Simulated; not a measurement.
Input of a run:

File input.yaml:

```yaml
crystal:
  lattice:
    - [3.1754955, 0.0, 0.0]
    - [0.0, 3.1754955, 0.0]
    - [0.0, 0.0, 4.64953187]
  atoms:
    - { symbol: Cu, position: [0.0, 0.0, 0.0] }
    - { symbol: Cu, position: [0.5, 0.5, 0.0] }
    - { symbol: O, position: [0.5, 0.0, 0.267] }
    - { symbol: O, position: [0.0, 0.5, 0.733] }
hamiltonian:
  xc: pbe
  pseudopotentials: { kind: paw }
  hubbard: { sites: [{ species: Cu, l: d, u_eff: 3.0 }] }
kpoints:
  mp_grid: { grid: [8, 8, 6] }
  band_path:
    path:
      - [[0.0, 0.0, 0.0], [0.0, 0.5, 0.0], [0.5, 0.5, 0.0], [0.0, 0.0, 0.0], [0.0, 0.0, 0.5], [0.0, 0.5, 0.5], [0.5, 0.5, 0.5], [0.0, 0.0, 0.5]]
      - [[0.0, 0.5, 0.0], [0.0, 0.5, 0.5]]
      - [[0.5, 0.5, 0.0], [0.5, 0.5, 0.5]]
    npoints: 14
scf:
  occupations: { method: fermi_dirac, width: 0.05 }
  n_extra_bands: 10
output:
  forces: true
  stress: true
  eigenvalues: true
  fatbands: false
```

Potentials or basis: built-in PAW.

Launch:

```console
$ dft run input.yaml --threads 2 --pin off --max-ram 5632MiB --backend cpu --events-out ev --progress --plain --runs-dir out
```

Task: Estimate the pressure.

Result: 17.8 GPa.

Task: What does it give for the largest force?

Result: 0.583 eV/Å.

Task: Estimate the band gap on the k mesh.

Result: None (metal or under the smearing width).

Eigenvalues of the final occupation matrices:
```csv
site,spin,trace,eigenvalues
site 1,1,4.79,0.93 0.93 0.98 0.98 0.98
site 2,1,4.79,0.93 0.93 0.98 0.98 0.98
```

Caveat: the pressure holds a Pulay correction of +0.7 GPa for the finite cutoff; the run has no spin polarisation; U without spin polarisation on a metal has little footing.

The PBE+U band structure behind this (4 atoms in its input) needed 7 s of wall time on 2 threads of AMD EPYC 7B13 (Zen 3), with a peak memory of 0.47 GiB. The host was shared, and the program was a development build.
